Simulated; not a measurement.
**CoGe$_{2}$, a known structure type with other elements, at an estimated volume**

```
Co Ge
1.0
     2.74614    2.74614    0.00000
     0.00000    2.74614    5.18601
     2.74614    0.00000    5.18601
Co Ge
2 4
Direct
  0.00000 0.00000 0.00000
  0.50000 0.50000 0.50000
  0.36500 0.13500 0.13500
  0.86500 0.63500 0.63500
  0.13500 0.36500 0.36500
  0.63500 0.86500 0.86500
```

Single point with PBE, non-collinear spin. Cutoff 420 eV, PAW datasets, 5×5×5 Γ-centred k mesh, fermi-dirac filling (width 0.1 eV).

No atom carries over 0.3 μB, and the net moment is 0.39 μB a cell; the state need not be the lowest.

Where is the largest force?

The largest is on Ge4 (and as large on other atoms): 0.41 eV/Å, components (0.00, 0.00, 0.41). It makes 0° with the line to a nearest neighbour, Ge6 at 2.39 Å, pointing towards it.

What does the stress say?

The pressure is 22.8 GPa (compression positive), so with the atoms held at these fractions the cell would first expand.

Give the Bader charges.

Bader charges in e: Co -0.23, Ge +0.12. In the mean Ge gives up most and Co takes most, against the order of Pauling's electronegativities.

Is there a gap?

It is a metal, with about 3.7 states/eV a cell as the mean within 0.25 eV of the Fermi level, mostly Co d (70 %) and Ge p (20 %).

Origin: a known structure type with other elements, at an estimated volume, so it need not be a known compound. Caveats: the k mesh is coarse if the cell is a metal; atoms or cell far from equilibrium.

Timing: the run behind this (6 atoms in its input) needed 2 min on 2 threads (processor not recorded). The program was a development build.
